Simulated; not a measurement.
Computed with DFT PBE, scalar-relativistic, plane waves, PAW. Settings: cutoff 420 eV, Γ-centred meshes spaced at most about 0.3 Å⁻¹, and about 0.25 Å⁻¹ or finer for metals (2π included), Gaussian smearing. No spin polarisation.

Temperature and zero-point effects are left out.

Question: Which of these relaxed structures of LiZr4N is the lowest in energy?
A. Space group P-3m1 (No. 164), trigonal, a = 3.199 Å, c = 13.423 Å. Li is surrounded by 6 Li at 3.20 Å and 6 Zr at 3.30 Å; Zr on its first site is surrounded by 3 N at 2.27 Å and 12 Zr at 3.20–3.24 Å; around Zr on its second site lie 9 Zr at 3.20–3.24 Å and 3 Li at 3.30 Å; N is surrounded by 6 Zr at 2.27 Å.
B. Space group I4/m (No. 87), tetragonal, a = 7.677 Å, c = 3.799 Å. Li is surrounded by 2 N at 1.90 Å and 8 Zr at 2.91 Å; Zr has 1 N at 2.20 Å, 2 Li at 2.91 Å, 8 Zr at 3.11–3.26 Å, 1 Li at 3.66 Å and 3 Zr at 3.66–3.80 Å; around N lie 2 Li at 1.90 Å and 4 Zr at 2.20 Å.
C. Space group R-3m (No. 166), trigonal, a = 3.182 Å, c = 40.656 Å. Li has 6 Li at 3.18 Å and 6 Zr at 3.32 Å; around Zr on its first site lie 9 Zr at 3.18–3.26 Å and 3 Li at 3.32 Å; around Zr on its second site lie 3 N at 2.26 Å and 12 Zr at 3.18–3.26 Å; N has 6 Zr at 2.26 Å.

Answer: A. The next of these, C, lies 20 meV/atom higher. Counting Li or Zr atoms around N (for each partner element, those within 1.25 times its shortest distance or 1.15 times the sum of covalent radii, where it is the nearest in units of that sum or under 1.3): A has N 6; C has N 6; B has N 6. All come from invented guesses.

The k mesh leaves some 4 meV/atom of noise in the energy of each metallic cell. Cells relaxed within their symmetry can be saddle points. Some structure types and database cells were kept out of the candidates from the start, so a known form may be missing.
